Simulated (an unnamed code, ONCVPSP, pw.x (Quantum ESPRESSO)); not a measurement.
**From atom to crystal: ONCV potential for lanthanum**

```
Element                 : La
Generator               : ONCVPSP 4.0.1.1 (patched build)
Type                    : optimised norm-conserving Vanderbilt (ONCV)
Functional              : LDA (Perdew-Wang 92)
Relativity              : scalar-relativistic
Frozen core             : [Kr] 4d10
Valence charge          : 11
Reference configuration : 5s2 5p6 (charge +3)
Partial waves           : 5s: rc 2.65 bohr, ncon 4, nbas 8, qcut 4.8 1/bohr, 1 projector; 5p: rc 2.40 bohr, ncon 4, nbas 8, qcut 6.7 1/bohr, 1 projector; d scattering state at 0.29 Ha: rc 2.30 bohr, ncon 3, nbas 7, qcut 3.7 1/bohr, 1 projector; f scattering state at 0.08 Ha: rc 2.30 bohr, ncon 4, nbas 7, qcut 4.3 1/bohr, local
Local potential         : the f channel
Core correction         : none
```

In the d channel the program set the typed energies aside and used 0.050 Ha. In the f channel the program set the typed energies aside and used -1.016 Ha.

Atomic tests: cutoffs needed: 12 Ha and 15 Ha (the cutoffs (Ha) at which the residual kinetic energy of the hardest occupied pseudo-wave falls to 1 and 0.1 mHa per electron) The cutoffs count occupied waves only; projector 1 of the f channel, the hardest unoccupied one, needs 44 Ha at the loose tolerance.; ghost test: ghosts flagged at negative energy: s at -226.0 eV, p at -106.2 eV; GHOST(+) flagged for d at 40.5 eV, p at 126.8 eV; a true bound ghost makes a file unfit for plane-wave use; configuration tests: 4 of 4 tests not solved or not reliable.

Crystal test: diamond La in pw.x 7.5, no spin, 8³ k-points, Fermi–Dirac smearing 0.01 Ry, cutoffs 35/140 Ry. The reference is all-electron LAPW (unnamed code) with the same functional, mesh and smearing; V0 and B0 come from Birch–Murnaghan fits to the pressures at five volumes. Errors are pseudo minus all-electron; Δ is the rms difference of the E(V) curves that follow from these fits, minima aligned, over ±6 % about the mean V0. Mesh and smearing are coarse, so the numbers serve the comparison and aren't converged zero-temperature values; the lattice is a test structure that the element need not adopt.

All-electron: a0 = 6.525 Å (V0 = 34.72 Å³/atom), B0 = 56.8 GPa.

Question: How far does the potential miss the all-electron equation of state?

Answer: converged, but broken (pressure over 100 GPa off). The pressure does not cross zero within the volumes sampled, so no fit is given. The generator flags a localised state at positive energy (d at 40 eV). The pseudo pressure rises with volume over the whole range, a mechanical instability. Note: ghosts flagged at negative energy: s at -226.0 eV, p at -106.2 eV; GHOST(+) flagged for d at 40.5 eV, p at 126.8 eV. A true bound ghost makes a file unfit for plane-wave use. Atomic configuration tests: 4 of 4 tests not solved or not reliable. A pressure error of this size marks a broken potential; the numbers have no physical meaning.

```csv
V (Å³/atom),P all-electron (GPa),P pseudo (GPa)
33.084,3.15,-157.06
33.954,1.35,-155.60
34.825,-0.17,-154.36
35.696,-1.46,-152.08
36.566,-2.53,-150.21
```

Question: At the middle volume, how do free energy and pressure move when the wave cutoff is lowered (ecutrho kept at four times it)?

Answer:

```json
{"cutoff (Ry)": "16", "shift of F (meV/atom)": "+143552.7", "shift of P (GPa)": "-915.45"}
{"cutoff (Ry)": "21", "shift of F (meV/atom)": "+72222.9", "shift of P (GPa)": "-305.48"}
{"cutoff (Ry)": "28", "shift of F (meV/atom)": "+25666.2", "shift of P (GPa)": "-353.22"}
```

The run at the middle volume (29 k-points, 14 iterations) took about 48 s on one core of a shared host (Neoverse-N1, 64 threads, 124 GiB, load 55).
